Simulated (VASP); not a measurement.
Crystal: CuS.

```
Cu S
1.0
     3.43555    0.00000    0.00000
    -1.71777    2.97527    0.00000
     0.00000    0.00000    6.70585
Cu S
2 2
Direct
  0.00000 0.00000 0.00000
  0.00000 0.00000 0.50000
  0.66667 0.33333 0.25000
  0.66667 0.33333 0.75000
```

Measurements of this composition are mostly on another form, of space group No. 194.

Base run:

```yaml
Program: VASP 6.6.1
Functional: PBEsol
Potentials_or_basis: VASP PAW PBE potentials, release 64 (Cu, S)
Cutoff: 520 eV
k_mesh: 6 × 6 × 3
Occupations: gaussian, width 0.05 eV
Spin: collinear spin, zero start
Starting_moments: "[0.0, 0.0, 0.0, 0.0] μB"
Hubbard_terms: Cu d U = 7.0 eV
```

Its results: band gap on the k mesh none (metal or under the smearing width); pressure -13.1 GPa; net moment -0.01 μB per cell.

Q: The run is repeated on the same cell with these changes: spin from collinear spin, zero start to collinear spin, twin_end start; moments at the start from [0.0, 0.0, 0.0, 0.0] to [0.03, 0.03, 0.09, 0.09]. What comes out?

A: Band gap on the k mesh none (metal or under the smearing width); pressure -13.0 GPa; net moment 0.20 μB per cell; site moments Cu +0.03; S +0.05 μB.

Caveats: the PAW data sets were made with another functional, which shifts forces and pressure a little.

Timing: of two timed runs behind this (PBEsol+U single point; inputs of 4 atoms), the shorter took 65 s of wall time and the longer 67 s, on one MPI rank of Intel Xeon Platinum 8488C (Sapphire Rapids). Launch command: `mpirun -np 1 vasp_std > vasp.out`. The hosts were shared with other jobs, which can slow a run.
